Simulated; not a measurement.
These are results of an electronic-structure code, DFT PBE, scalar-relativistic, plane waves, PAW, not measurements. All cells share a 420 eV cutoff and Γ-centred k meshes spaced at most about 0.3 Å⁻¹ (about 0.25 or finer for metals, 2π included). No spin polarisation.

All energies are static (0 K, no zero-point motion).

Two forms of Ti₂Te₂S were relaxed alike.

A.

```cif
data_structure
_symmetry_space_group_name_H-M 'R-3m:H'
_symmetry_Int_Tables_number 166
_cell_length_a 3.5683
_cell_length_b 3.5683
_cell_length_c 32.3340
_cell_angle_alpha 90.000
_cell_angle_beta 90.000
_cell_angle_gamma 120.000
_cell_volume 356.55
loop_
_atom_site_label
_atom_site_type_symbol
_atom_site_symmetry_multiplicity
_atom_site_Wyckoff_symbol
_atom_site_fract_x
_atom_site_fract_y
_atom_site_fract_z
_atom_site_occupancy
Ti1 Ti 6 c 0.66667 0.33333 0.95775 1
Te1 Te 6 c 0.33333 0.66667 0.76754 1
S1 S 3 a 0.00000 0.00000 0.00000 1
```

B.

```cif
data_structure
_symmetry_space_group_name_H-M 'P-3m1'
_symmetry_Int_Tables_number 164
_cell_length_a 3.6182
_cell_length_b 3.6182
_cell_length_c 10.2052
_cell_angle_alpha 90.000
_cell_angle_beta 90.000
_cell_angle_gamma 120.000
_cell_volume 115.70
loop_
_atom_site_label
_atom_site_type_symbol
_atom_site_symmetry_multiplicity
_atom_site_Wyckoff_symbol
_atom_site_fract_x
_atom_site_fract_y
_atom_site_fract_z
_atom_site_occupancy
Ti1 Ti 2 d 0.66667 0.33333 0.87557 1
Te1 Te 2 d 0.33333 0.66667 0.69244 1
S1 S 1 a 0.00000 0.00000 0.00000 1
```

Problem. Which would you expect to be lower, and how large is the difference?

Solution. B is lower, by 92 meV/atom. A has space group R-3m (No. 166), 23.8 Å³/atom and no gap on its mesh; B has space group P-3m1 (No. 164), 23.1 Å³/atom and no gap. In A, Ti has 3 S at 2.47 Å and 3 Te at 2.80 Å; Te has 3 Ti at 2.80 Å, 1 S at 3.26 Å and 6 Te at 3.57 Å; around S lie 6 Ti at 2.47 Å and 2 Te at 3.26 Å. In B, around Ti lie 3 S at 2.44 Å and 3 Te at 2.80 Å; Te is surrounded by 3 Ti at 2.80 Å; S has 6 Ti at 2.44 Å. Both come from invented guesses.

No dispersion correction is applied, so the spacing and binding between layers, chains or molecules are poorly described (R-3m, P-3m1), and this can change margins and order among such cells. Spin–orbit coupling, which can matter for Te, is left out. Cells relaxed within their symmetry can be saddle points.
